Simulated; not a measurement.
# BaAs$_{2}$Pd$_{2}$, a known structure type with other elements, at an estimated volume

```
Ba Pd As
1.0
     0.00000    4.40269    0.00000
     4.40269    0.00000    0.00000
     2.20134    2.20134   -5.19770
Ba Pd As
1 2 2
Direct
  0.00000 0.00000 0.00000
  0.75000 0.25000 0.50000
  0.25000 0.75000 0.50000
  0.38420 0.38420 0.23160
  0.61580 0.61580 0.76840
```

Method: r2SCAN, no spin polarisation; PAW, plane waves to 500 eV, 8×8×8 Γ-centred mesh, fermi-dirac occupations (width 0.0238 eV), atoms fixed.

(1) What do density and ELF say about some of the short contacts?

(2) Which element gives electrons and which takes them?

(3) What happens at the Fermi level?

(4) Where is the largest force?

Origin: a known structure type with other elements, at an estimated volume, so it need not be a known compound.

## Answers

(1) As–As at 2.41 Å: least valence density 0.56 e/Å³ and ELF 0.64 there. Pd–As at 2.61 Å: least valence density 0.39 e/Å³ and ELF 0.32 there. Ba–As at 3.34 Å: least valence density 0.13 e/Å³ and ELF 0.10 there. Both are smooth PAW fields, read partly inside the augmentation spheres.

(2) Bader charges in e: Ba +1.25, As -0.39, Pd -0.24. In the mean Ba gives up most and As takes most.

(3) It is a metal, with about 2.2 states/eV a cell as the mean within 0.25 eV of the Fermi level, mostly As p (46 %) and Pd d (38 %).

(4) The largest is on As4 (and as large on other atoms): 1.22 eV/Å, components (0.00, 0.00, -1.22). It makes 180° with the line to a nearest neighbour, As5 at 2.41 Å, pointing away from it.

Timing: the run behind this (5 atoms in its input) took 1.7 min of wall time on one thread (processor not recorded). The program was a development build.
